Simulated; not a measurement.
# Ti₅Si₃ at a changed volume: Coordination and ⁴⁹Ti quadrupole coupling

Cell: an entry of the Crystallography Open Database (COD), relaxed with PBE at fixed cell and then changed (volume scaled by 1.04, ions relaxed).

```cif
data_Ti5Si3
_symmetry_space_group_name_H-M 'P6_3/mcm'
_symmetry_Int_Tables_number 193
_cell_length_a 7.5632
_cell_length_b 7.5632
_cell_length_c 5.2299
_cell_angle_alpha 90.000
_cell_angle_beta 90.000
_cell_angle_gamma 120.000
loop_
_atom_site_label
_atom_site_type_symbol
_atom_site_symmetry_multiplicity
_atom_site_Wyckoff_symbol
_atom_site_fract_x
_atom_site_fract_y
_atom_site_fract_z
Ti1 Ti 4 d 0.3333 0.6667 0.0000
Ti5 Ti 6 g 0.2531 0.0000 0.2500
Si Si 6 g 0.6091 0.0000 0.2500
```

One atom of each set is listed.

Computed with an electronic-structure code: DFT, PBE, plane waves and PAW, scalar-relativistic, 420 eV cutoff, Γ-centred 6×6×7 k-points, Fermi–Dirac smearing 0.05 eV.

Q(⁴⁹Ti) = 247.0 mb.

(1) Order the Ti environments from the weakest to the strongest quadrupole coupling.
A. Ti1: 8 Ti at 2.61–3.16 Å, 6 Si at 2.68 Å
B. Ti5: 5 Si at 2.60–2.82 Å, 10 Ti at 3.16–3.32 Å

Results:

(1) A (8.62 MHz, η = 0.00), B (22.2 MHz, η = 0.19).

An axis of threefold or higher order runs through Ti1, so V_zz lies along it and η is zero.

The run finds no gap above 0.1 eV (a metal, or nearly one), so the gradients can move by 10 % or more with the k-mesh. At this changed cell the PBE pressure is -6 GPa.

Cost: the run behind this (16 atoms in its input) took 15 s (wall time) on 4 threads of AMD EPYC 9R45 (Zen 5), with a peak memory of 1.3 GiB. The command was `dft run input.yaml --threads 4 --pin off --max-ram 8192MiB --backend cpu --events-out ev --progress --plain --runs-dir out`. The host was shared with other jobs. The program was a development build.
